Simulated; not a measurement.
# CuO (Pm-3m): further runs

One crystal, CuO, is run at these levels: PBE, PBEsol, LDA; tasks: relaxation of cell and atoms, single point.

All numbers are computed with an electronic-structure code; they aren't measurements. Logs are shortened: lines on timing, memory, paths and dates and some standing lists are left out, and cuts for length are marked.

**1. Starting point**

The structure is cubic, space group Pm-3m (No. 221). The conventional cell has a = 2.553 Å, b = 2.553 Å, c = 2.553 Å, α = 90.00°, β = 90.00°, γ = 90.00°. Cu (site symmetry m-3m) has 8 O at 2.21 Å as nearest neighbours. O (site symmetry m-3m) has 8 Cu at 2.21 Å as nearest neighbours.

Measurements of this composition are mostly on another form, of space group No. 15.

**2. Relaxation of cell and atoms, PBE**

File input.yaml:

```yaml
crystal:
  lattice:
    - [2.55255061, 0.0, 0.0]
    - [0.0, 2.55255061, 0.0]
    - [0.0, 0.0, 2.55255061]
  atoms:
    - { symbol: Cu, position: [0.0, 0.0, 0.0] }
    - { symbol: O, position: [0.5, 0.5, 0.5] }
kpoints:
  mp_grid: { grid: [8, 8, 8] }
scf:
  occupations: { method: fermi_dirac, width: 0.05 }
hamiltonian:
  xc: pbe
  pseudopotentials: { kind: all_electron, lapw: { basis_error: 0.002 } }
output:
  forces: true
  stress: true
relax:
  f_tol: 0.005
  max_steps: 60
  cell: {}
```

Potentials or basis: all-electron LAPW, scalar-relativistic.

The run is started by

```
> dft run input.yaml --threads 1 --pin off --max-ram 3072MiB --backend cpu --events-out ev --progress --plain --runs-dir out
```

What it wrote:

```text
Warning: RAYON_NUM_THREADS=1 ignored (pool sized by the plan → 1); use --threads N
The last accepted step is kept in <dir> (removed where the run ends without a failure and the disk answers)
LAPW: plane waves up to 9.318 Å⁻¹, error target 2.0e-3 eV per atom; small_component_spin mean_spin; O in spheres of 0.967 Å, 8 of its electrons in bands, Dirac shells []; Cu in spheres of 1.177 Å, 19 of its electrons in bands, Dirac shells [] (how accurate: hamiltonian.pseudopotentials.lapw.basis_error, Limitations)
Engine: dft, x86_64-unknown-linux-gnu
Pseudopotentials: kind: all_electron
Pseudopotential: Cu, LAPW, valence charge 19, lapw/all_electron/scalar/gaussian/Cu, Koelling and Harmon's equation, gaussian nucleus
Pseudopotential: O, LAPW, valence charge 8, lapw/all_electron/scalar/gaussian/O, Koelling and Harmon's equation, gaussian nucleus
Functional definition: PBE
  parameter kappa = 0.804
  parameter beta = 0.06672455060314922
  exchange = pbe_x(kappa = kappa, mu = beta*pi^2/3)
  correlation = pbe_c(beta = beta)
Crystal: 2 atoms, lattice volume = 16.631 Å³
Basis set: ecut = 330.7916474474304 eV, 251 PW (Γ), exchange–correlation at level 2
Bands: 18, of which v1, the nominal top of the filled ones, is band 14 counted from 1 (13 counted from 0)
Symmetry: 48 space group operations
Space group: Pm-3m (ITA 221), of the structure as read, at distance tolerance 2.6e-5 Å
k-points: 35 of 512
Non-local potential: Cu, projectors of the file, none
Non-local potential: O, projectors of the file, none
Initial density: superposition of atomic densities (chi_scale 0.1, normalization cell, long waves kept (reshape's long-wave potential 0.00 eV rms))
Initial wavefunctions: plane waves of lowest kinetic energy (no species holds an atomic orbital)
Functional: x = pbe(κ = 0.804, μ = 0.2195149727645171), c = pbe(β = 0.06672455060314922)
iter 1 solved again at ethr=1.99e-2 eV; its pass at ethr=1.00e-1 eV (dr2=5.38e0 eV) is discarded
SCF iter   1: F=—  HF=-47082.976286 eV  |F-HF|=—  |Δ(HF+E_count)|=         —  Δρ=1.62e-1  dr2=5.38e0  ethr=1.99e-2  ⟨swp⟩=2.0  Hψ=4141  notcnv=0
preconditioner: auto → none  [metal: Δε(μ)=0.024 eV  Ē_g=15.503 eV  σ=0.050 eV  W_gap=0.12  n_scr=6 (ndim 8)  ℏωp=37.5 eV  f_vac=0.000  D(μ)=5.57/eV (n_scr^D=146)  sad-step TF]
SCF iter   2: F=—  HF=-47084.166372 eV  |F-HF|=—  |Δ(HF+E_count)|=    1.19e0  Δρ=9.90e-2  dr2=1.69e0  ethr=1.99e-2  ⟨swp⟩=2.6  Hψ=1887  notcnv=0
iter 3 solved again at ethr=4.46e-5 eV; its pass at ethr=6.27e-3 eV (dr2=1.20e-2 eV) is discarded
SCF iter   3: F=—  HF=-47080.167602 eV  |F-HF|=—  |Δ(HF+E_count)|=    4.00e0  Δρ=1.39e-2  dr2=1.21e-2  ethr=4.46e-5  ⟨swp⟩=2.3  Hψ=3257  notcnv=0
SCF iter   4: F=—  HF=-47079.985385 eV  |F-HF|=—  |Δ(HF+E_count)|=   1.82e-1  Δρ=1.46e-2  dr2=4.70e-2  ethr=4.46e-5  ⟨swp⟩=3.0  Hψ=2099  notcnv=0
SCF iter   5: F=—  HF=-47079.979110 eV  |F-HF|=—  |Δ(HF+E_count)|=   6.27e-3  Δρ=6.92e-3  dr2=9.75e-3  ethr=4.46e-5  ⟨swp⟩=2.1  Hψ=1892  notcnv=0
SCF iter   6: F=—  HF=-47079.974927 eV  |F-HF|=—  |Δ(HF+E_count)|=   4.18e-3  Δρ=2.52e-3  dr2=1.28e-3  ethr=3.61e-5  ⟨swp⟩=2.0  Hψ=1750  notcnv=0
SCF iter   7: F=—  HF=-47079.974234 eV  |F-HF|=—  |Δ(HF+E_count)|=   6.94e-4  Δρ=3.25e-4  dr2=2.12e-5  ethr=4.73e-6  ⟨swp⟩=2.0  Hψ=1750  notcnv=0
SCF iter   8: F=-47079.974221 eV  HF=-47079.974221 eV  |F-HF|=5.50e-8  |Δ(HF+E_count)|=   1.23e-5  Δρ=1.41e-5  dr2=2.76e-8  ethr=7.86e-8  ⟨swp⟩=2.0  Hψ=1750  notcnv=0
SCF 1 converged in 8 iterations: F = -47079.974221 eV  dr2 = 2.76e-8
relax step   1: F+E_penalty+E_count = -47079.97422116 eV  Δ(F+E_penalty+E_count) = +0.000e0 eV  max|allowed force component| = 7.601e-31 eV/Å  Δτ_max = 0.0000 Å  P = +20.715 GPa  Ω = 16.631 Å³  (8 SCF iters, accepted)
Crystal: 2 atoms, lattice volume = 17.356 Å³
Basis set: ecut = 321.5162618432077 eV, 251 PW (Γ), exchange–correlation at level 2
Initial density: handed on by an earlier stage of this run
Initial wavefunctions: those handed on with the density
iter 1 solved again at ethr=2.80e-7 eV; its pass at ethr=1.00e-1 eV (dr2=7.57e-5 eV) is discarded
SCF iter   1: F=—  HF=-47080.043970 eV  |F-HF|=—  |Δ(HF+E_count)|=         —  Δρ=9.35e-4  dr2=7.61e-5  ethr=2.80e-7  ⟨swp⟩=4.8  Hψ=3779  notcnv=0
preconditioner: auto → none  [metal: Δε(μ)=0.033 eV  Ē_g=15.320 eV  σ=0.050 eV  W_gap=0.16  n_scr=6 (ndim 8)  ℏωp=36.7 eV  f_vac=0.000  D(μ)=2.62/eV (n_scr^D=32)]
SCF iter   2: F=—  HF=-47080.043805 eV  |F-HF|=—  |Δ(HF+E_count)|=   1.65e-4  Δρ=5.56e-4  dr2=5.11e-5  ethr=2.80e-7  ⟨swp⟩=3.0  Hψ=1915  notcnv=0
SCF iter   3: F=—  HF=-47080.043714 eV  |F-HF|=—  |Δ(HF+E_count)|=   9.07e-5  Δρ=7.49e-4  dr2=1.30e-4  ethr=1.89e-7  ⟨swp⟩=2.9  Hψ=1810  notcnv=0
SCF iter   4: F=—  HF=-47080.043654 eV  |F-HF|=—  |Δ(HF+E_count)|=   6.05e-5  Δρ=2.60e-4  dr2=1.45e-5  ethr=1.89e-7  ⟨swp⟩=2.0  Hψ=1750  notcnv=0
iter 5 solved again at ethr=1.44e-9 eV; its pass at ethr=5.36e-8 eV (dr2=3.88e-7 eV) is discarded
SCF iter   5: F=—  HF=-47080.043648 eV  |F-HF|=—  |Δ(HF+E_count)|=   5.79e-6  Δρ=4.80e-5  dr2=3.88e-7  ethr=1.44e-9  ⟨swp⟩=2.0  Hψ=3010  notcnv=0
SCF iter   6: F=-47080.043648 eV  HF=-47080.043648 eV  |F-HF|=2.90e-9  |Δ(HF+E_count)|=   4.02e-8  Δρ=5.85e-6  dr2=4.80e-9  ethr=1.44e-9  ⟨swp⟩=2.0  Hψ=1751  notcnv=0
SCF 2 converged in 6 iterations: F = -47080.043648 eV  dr2 = 4.80e-9
relax step   2: F+E_penalty+E_count = -47080.04364817 eV  Δ(F+E_penalty+E_count) = -6.943e-2 eV  max|allowed force component| = 3.046e-31 eV/Å  Δτ_max = 0.0000 Å  P = +10.375 GPa  Ω = 17.356 Å³  (6 SCF iters, accepted)
Crystal: 2 atoms, lattice volume = 18.149 Å³
Basis set: ecut = 312.07684814466694 eV, 251 PW (Γ), exchange–correlation at level 2
iter 1 solved again at ethr=2.36e-7 eV; its pass at ethr=1.00e-1 eV (dr2=6.37e-5 eV) is discarded
SCF iter   1: F=—  HF=-47080.072351 eV  |F-HF|=—  |Δ(HF+E_count)|=         —  Δρ=8.28e-4  dr2=6.45e-5  ethr=2.36e-7  ⟨swp⟩=5.1  Hψ=3806  notcnv=0
preconditioner: auto → none  [metal: Δε(μ)=0.031 eV  Ē_g=14.863 eV  σ=0.050 eV  W_gap=0.15  n_scr=6 (ndim 8)  ℏωp=35.9 eV  f_vac=0.000  D(μ)=2.85/eV (n_scr^D=32)]
SCF iter   2: F=—  HF=-47080.072279 eV  |F-HF|=—  |Δ(HF+E_count)|=   7.27e-5  Δρ=7.42e-4  dr2=1.08e-4  ethr=2.36e-7  ⟨swp⟩=3.0  Hψ=1917  notcnv=0
SCF iter   3: F=—  HF=-47080.072138 eV  |F-HF|=—  |Δ(HF+E_count)|=   1.40e-4  Δρ=7.63e-4  dr2=1.46e-4  ethr=2.36e-7  ⟨swp⟩=2.7  Hψ=1799  notcnv=0
SCF iter   4: F=—  HF=-47080.072077 eV  |F-HF|=—  |Δ(HF+E_count)|=   6.11e-5  Δρ=2.67e-4  dr2=1.64e-5  ethr=2.36e-7  ⟨swp⟩=2.0  Hψ=1750  notcnv=0
iter 5 solved again at ethr=1.43e-9 eV; its pass at ethr=6.09e-8 eV (dr2=3.86e-7 eV) is discarded
SCF iter   5: F=—  HF=-47080.072072 eV  |F-HF|=—  |Δ(HF+E_count)|=   5.47e-6  Δρ=4.73e-5  dr2=3.85e-7  ethr=1.43e-9  ⟨swp⟩=2.0  Hψ=3010  notcnv=0
SCF iter   6: F=-47080.072072 eV  HF=-47080.072072 eV  |F-HF|=8.73e-11  |Δ(HF+E_count)|=   9.57e-8  Δρ=5.88e-6  dr2=4.66e-9  ethr=1.43e-9  ⟨swp⟩=2.1  Hψ=1754  notcnv=0
SCF 3 converged in 6 iterations: F = -47080.072072 eV  dr2 = 4.66e-9
relax step   3: F+E_penalty+E_count = -47080.07207193 eV  Δ(F+E_penalty+E_count) = -2.842e-2 eV  max|allowed force component| = 3.554e-31 eV/Å  Δτ_max = 0.0000 Å  P = +1.475 GPa  Ω = 18.149 Å³  (6 SCF iters, accepted)
Crystal: 2 atoms, lattice volume = 18.304 Å³
Basis set: ecut = 310.3210529420685 eV, 251 PW (Γ), exchange–correlation at level 2
iter 1 solved again at ethr=7.32e-9 eV; its pass at ethr=1.00e-1 eV (dr2=1.98e-6 eV) is discarded
SCF iter   1: F=—  HF=-47080.072782 eV  |F-HF|=—  |Δ(HF+E_count)|=         —  Δρ=1.49e-4  dr2=2.25e-6  ethr=7.32e-9  ⟨swp⟩=5.1  Hψ=3844  notcnv=0
preconditioner: auto → none  [metal: Δε(μ)=0.032 eV  Ē_g=14.788 eV  σ=0.050 eV  W_gap=0.16  n_scr=6 (ndim 8)  ℏωp=35.8 eV  f_vac=0.000  D(μ)=2.91/eV (n_scr^D=56)]
SCF iter   2: F=—  HF=-47080.072780 eV  |F-HF|=—  |Δ(HF+E_count)|=   1.95e-6  Δρ=1.60e-4  dr2=5.27e-6  ethr=7.32e-9  ⟨swp⟩=3.0  Hψ=1920  notcnv=0
SCF iter   3: F=—  HF=-47080.072776 eV  |F-HF|=—  |Δ(HF+E_count)|=   3.94e-6  Δρ=1.89e-4  dr2=8.92e-6  ethr=7.32e-9  ⟨swp⟩=3.0  Hψ=1854  notcnv=0
SCF iter   4: F=—  HF=-47080.072773 eV  |F-HF|=—  |Δ(HF+E_count)|=   3.64e-6  Δρ=6.61e-5  dr2=1.10e-6  ethr=7.32e-9  ⟨swp⟩=2.0  Hψ=1750  notcnv=0
iter 5 solved again at ethr=1.28e-10 eV; its pass at ethr=4.08e-9 eV (dr2=3.45e-8 eV) is discarded
SCF iter   5: F=-47080.072772 eV  HF=-47080.072772 eV  |F-HF|=7.83e-8  |Δ(HF+E_count)|=   3.99e-7  Δρ=1.21e-5  dr2=3.45e-8  ethr=1.28e-10  ⟨swp⟩=2.0  Hψ=3010  notcnv=0
SCF 4 converged in 5 iterations: F = -47080.072772 eV  dr2 = 3.45e-8
relax step   4: F+E_penalty+E_count = -47080.07277207 eV  Δ(F+E_penalty+E_count) = -7.001e-4 eV  max|allowed force component| = 4.828e-32 eV/Å  Δτ_max = 0.0000 Å  P = -0.012 GPa  Ω = 18.304 Å³  (5 SCF iters, accepted)
iter 1 solved again at ethr=1.26e-10 eV; its pass at ethr=1.00e-1 eV (dr2=3.40e-8 eV) is discarded
SCF iter   1: F=—  HF=-47080.072775 eV  |F-HF|=—  |Δ(HF+E_count)|=         —  Δρ=1.21e-5  dr2=3.40e-8  ethr=1.26e-10  ⟨swp⟩=3.4  Hψ=2961  notcnv=0
preconditioner: auto → none  [metal: Δε(μ)=0.032 eV  Ē_g=14.791 eV  σ=0.050 eV  W_gap=0.16  n_scr=6 (ndim 8)  ℏωp=35.8 eV  f_vac=0.000  D(μ)=2.91/eV (n_scr^D=56)]
SCF iter   2: F=—  HF=-47080.072774 eV  |F-HF|=—  |Δ(HF+E_count)|=   1.24e-6  Δρ=2.33e-5  dr2=1.20e-7  ethr=1.26e-10  ⟨swp⟩=3.0  Hψ=1892  notcnv=0
iter 3 solved again at ethr=6.83e-12 eV; its pass at ethr=1.26e-10 eV (dr2=1.84e-9 eV) is discarded
SCF iter   3: F=-47080.072774 eV  HF=-47080.072774 eV  |F-HF|=1.53e-9  |Δ(HF+E_count)|=   6.69e-8  Δρ=3.52e-6  dr2=1.84e-9  ethr=6.83e-12  ⟨swp⟩=2.0  Hψ=3010  notcnv=0
SCF 5 converged in 3 iterations: F = -47080.072774 eV  dr2 = 1.84e-9
relax step   5: F+E_penalty+E_count = -47080.07277398 eV  Δ(F+E_penalty+E_count) = -1.906e-6 eV  max|allowed force component| = 2.116e-31 eV/Å  Δτ_max = 0.0000 Å  P = -0.010 GPa  Ω = 18.304 Å³  stress off target by 1.01e-2 GPa  SCF on the basis re-selected at this cell (its energy is not comparable with the rows above)  (3 SCF iters)
basis re-selected at this cell: Δ(F+E_penalty+E_count) = -1.906e-6 eV, ΔP = +0.002 GPa vs the last step (what re-selecting the basis moved, after the strain that the cell walked since its last selection, with what the two solves' SCF thresholds leave and, on support functions, any second-order correction that the steps lacked; it is no measure of the basis error at this ecutwfc). This SCF's stress stands 1.01e-2 GPa from its target on what of the cell is left free (relax.cell.stress_tol is 5.00e-2 GPa) and its largest allowed force component is 2.12e-31 eV/Å (relax.f_tol is 5.00e-3 eV/Å): within both
SCF converged after 3 iterations
Free energy (F): -47080.072774 eV
Harris-Foulkes:  -47080.072774 eV  (|F-HF|=1.53e-9)
Internal energy: -47080.048624 eV  (E = F + TS)
E sigma→0 (E₀):  -47080.060699 eV
Entropy (-TS):   -0.024150 eV (-12.075 meV/atom)
Fermi energy:    13.483758 eV
--- Per-component energies (eV) ---
  E_band       = -1365.420561
  E_kinetic    = 47850.339792
  E_xc         = -2071.583104
  E_electrostatic = -92858.805312  (all electrons and nuclei)
  E_smearing   = -0.024150  (= −TS)
  E_closure    = 0.000000  (closes the sum)
  E_atoms      = -47071.435960  (free atoms, spherical and without spin; not in F)
  Σ components = -47080.072774   (vs F -47080.072774, Δ=0.00e0)
  Basis errors (estimates in eV, not in F): energy 5.6e-4 per atom: plane waves 4.9e-4 (2.7e-4 summed), levels above the bands 1.4e-114, relativity 8.8e-8, radial functions 6.6e-5, core shells 8.4e-11; eigenvalues (radial functions only) 1.5e-5; not estimated: angular momenta, meshes, grids; target (lapw.basis_error) 2.0e-3; muffin-tin radii O 0.999 Å, Cu 1.215 Å
--- Forces (eV/Å), atoms counted from 1 ---
  atom   1  Cu     0.00000000     0.00000000    -0.00000000
  atom   2  O      0.00000000     0.00000000     0.00000000
  max |Σ_I F_I| component: 4.31e-31 eV/Å
--- Stress (GPa, compression-positive) ---
       -0.010116       0.000000      -0.000000
        0.000000      -0.010116      -0.000000
       -0.000000      -0.000000      -0.010116
  P = ⅓ Tr σ = -0.0101 GPa (-0.101 kbar)
--- Relaxed structure (4 steps of the walk, 4 accepted, 1 SCFs on fresh bases) ---
  F+E_penalty+E_count = -47080.07277398 eV   max|allowed force component| = 2.116e-31 eV/Å   (the final SCF, on the basis selected at the relaxed cell)
  cell:  # Å, volume = 18.3037 Å³
    - [2.6353967686957094, -1.125966855507642e-34, 2.407412430484045e-34]
    - [-1.125966855507642e-34, 2.6353967686957094, -1.925929944387236e-34]
    - [3.691365726742202e-34, -1.925929944387236e-34, 2.6353967686957094]
  atoms:
    - { symbol: Cu, position: [2.7252410163965186e-48, 1.1789249256471577e-36, -2.2338041118004253e-49] }
    - { symbol: O, position: [0.5, 0.5, 0.5] }
```

Run time: 33 s. Hardware: 1 thread of Intel Xeon at 2.50GHz (Skylake/Cascade Lake), shared host; peak memory 0.3 GiB.

What came out:

| Item | Value |
| --- | --- |
| Free energy | -47080.0728 eV |
| Relaxed volume | 9.15 Å³/atom |
| Relaxed cell | a = 2.635 Å, b = 2.635 Å, c = 2.635 Å, α = 90.00°, β = 90.00°, γ = 90.00° |
| Space group after relaxing (to 0.05 Å) | Pm-3m (No. 221) |
| Energy gained by relaxing | 49.3 meV/atom |
| Ionic steps | 5 |
| Pressure after relaxing | 0.0 GPa |

Step by step:
| step | energy change (eV) | largest force (eV/Å) | volume (Å³) |
| --- | --- | --- | --- |
| 1 | 0.0000 | 0.0000 | 16.63 |
| 2 | -0.0694 | 0.0000 | 17.36 |
| 3 | -0.0979 | 0.0000 | 18.15 |
| 4 | -0.0986 | 0.0000 | 18.30 |
| 5 | -0.0986 | 0.0000 | 18.30 |

Final structure:
```
CELL_PARAMETERS angstrom
2.63540 0.00000 0.00000
0.00000 2.63540 0.00000
0.00000 0.00000 2.63540
ATOMIC_POSITIONS crystal
Cu 0.00000 0.00000 0.00000
O 0.50000 0.50000 0.50000
```

Caveat: the k mesh is thin for a metal, which can move the energy by tens of meV per atom; the run has no spin polarisation.

[end of part 1 of 3]
